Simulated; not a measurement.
Computed with DFT PBE, scalar-relativistic, plane waves, PAW. Cutoff 420 eV, Γ-centred meshes of about 0.25 Å⁻¹ or finer for metals and 0.3 Å⁻¹ for insulators (2π included), Gaussian smearing. No spin polarisation.

All energies are static (0 K, no zero-point motion).

Two forms of Si₃Bi₂Te₃ were relaxed alike.

A.

```xyz
8
Lattice="2.0941 1.2090 14.9335 -2.0941 1.2090 14.9335 0.0000 -2.4181 14.9335" Properties=species:S:1:pos:R:3 pbc="T T T"
Si    0.0000    0.0000    5.6696
Si    0.0000    0.0000   27.3731
Si    0.0000    0.0000   38.9466
Bi    0.0000    0.0000   44.2523
Bi    0.0000    0.0000   16.2499
Te    0.0000    0.0000   34.1650
Te    0.0000    0.0000   11.0598
Te    0.0000    0.0000   22.6321
```

B.

```xyz
16
Lattice="4.0996 0.0000 0.0000 -2.0498 3.5504 0.0000 0.0000 0.0000 32.0081" Properties=species:S:1:pos:R:3 pbc="T T T"
Si    0.0000    2.3669    0.3538
Si    0.0000    2.3669    2.7304
Si    0.0000    0.0000    3.4139
Si    2.0498    1.1835   31.6543
Si    2.0498    1.1835   29.2777
Si    0.0000    0.0000   28.5942
Bi    0.0000    0.0000   12.6299
Bi    0.0000    2.3669    8.1492
Bi    2.0498    1.1835   23.8589
Bi    0.0000    0.0000   19.3782
Te    0.0000    2.3669   14.5550
Te    2.0498    1.1835   10.2750
Te    0.0000    0.0000    6.0617
Te    0.0000    0.0000   25.9464
Te    2.0498    1.1835   17.4531
Te    0.0000    2.3669   21.7331
```

Question: Which would you expect to be lower, and how large is the difference?

Answer: B is lower, by 155 meV/atom. A has space group R3m (No. 160), 28.4 Å³/atom and no gap on its mesh; B has space group P-3m1 (No. 164), 29.1 Å³/atom and no gap. The shortest distance is 2.78 Å (Si–Te) in A and 2.38 Å (Si–Si) in B. B holds Si–Si nets (shortest 2.38 Å); in A the shortest Si–Si distance is 4.14 Å. In A, Si on its first site is surrounded by 3 Te at 2.78 Å and 3 Te at 3.16 Å; Bi on its first site has 3 Bi at 3.05 Å and 3 Si at 3.10 Å; around Te on its first site lie 3 Si at 2.78 Å; 5 more sites not described. In B, Si on its first site has 4 Si at 2.38–2.47 Å; around Bi on its first site lie 3 Te at 3.05 Å and 3 Te at 3.34 Å; Te on its first site has 3 Bi at 3.05 Å; 5 more sites not described. Both come from trial cells of a structure search.

No dispersion correction is applied, so the spacing and binding between layers, chains or molecules are poorly described (P-3m1), and this can change margins and order among such cells. These runs have no spin–orbit coupling, which can matter for Bi and Te. The zero gap of R3m may come from the functional, which often closes small gaps, or the cell may be a true semimetal. Cells relaxed within their symmetry can be saddle points.

Cost: of two of the runs behind this (PBE cell relaxation; inputs of 8 to 16 atoms), the shorter needed 14 min of wall time and the longer 34 min, on one thread of Intel Xeon at 2.5 GHz (Skylake/Cascade Lake). Launch command: `dft run input.yaml --threads 1 --pin off --max-ram 2560MiB --backend cpu --events-out ev --progress --plain --runs-dir out`. The hosts were shared, so the times are rough. The program was a development build.
